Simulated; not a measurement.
# What a trial cell of YF3 relaxes into

Theory: DFT PBE, scalar-relativistic, plane waves, PAW. Cutoff 420 eV, Γ-centred k mesh, Gaussian smearing, no spin polarisation in the final step.

The start is a random cell of YF3 with space group Pnn2 (No. 34), drawn with lower limits on the distances.

```
Y F
1.0
     4.84777    0.00000    0.00000
     0.00000    5.56346    0.00000
     0.00000    0.00000    4.08779
Y F
2 6
Direct
  0.50000 0.00000 0.28283
  0.00000 0.50000 0.78283
  0.63778 0.25000 0.16637
  0.36222 0.75000 0.16637
  0.13778 0.25000 0.66637
  0.86222 0.75000 0.66637
  0.00000 0.50000 0.33333
  0.50000 0.00000 0.83333
```

Steps on the 4×4×4 mesh (8 atoms). 12 of 36 steps are shown, and the free energy counts from the last. Trial steps that were taken back and renewals of the plane-wave basis can be among the rows.

```tsv
step	ΔF (meV/atom)	V (Å³/atom)	P (GPa)	largest force component (eV/Å)
1	2603.7	13.78	92.05	20.507
4	481.1	16.51	0.37	0.764
7	460.7	15.79	2.27	0.204
11	456.0	16.17	-0.29	0.024
14	412.1	16.31	2.21	0.059
17	393.1	16.39	-0.54	0.093
20	310.9	15.25	-0.92	0.635
23	140.3	14.60	-1.29	0.302
26	70.5	14.51	5.08	0.006
30	11.7	15.72	1.51	0.006
33	1.1	16.68	0.34	0.019
36	0.0	17.12	-0.05	0.021
```

A final relaxation ran on a 8×8×8 mesh. The relaxed crystal, Immm (No. 71):

```
Y F
1.0
    -1.77969    2.17811    4.45249
     1.77969   -2.17811    4.45249
     1.77969    2.17811   -4.45249
Y F
1 3
Direct
  0.00000 0.50000 0.50000
  0.14809 0.14809 0.00000
  0.85191 0.85191 0.00000
  0.50000 0.50000 0.00000
```

```json
{
 "Volume per atom": "17.26 Å³",
 "Density": "3.51 g/cm³",
 "Energy over the elements": "-4.020 eV/atom",
 "Gap on the 8×8×8 mesh": "7.07 eV"
}
```

The zero of energy is the elements' standard structures at the same level (F₂ as a molecule); no fitted shifts are applied.

The final run used a 8×8×8 mesh on its 4-atom cell and 0.02 eV smearing.

A structure relaxed within its symmetry needn't be a true minimum.

Cost: 3 runs of about 4 core-minutes in all, on Intel Xeon 6975P-C (Granite Rapids) (shared hosts).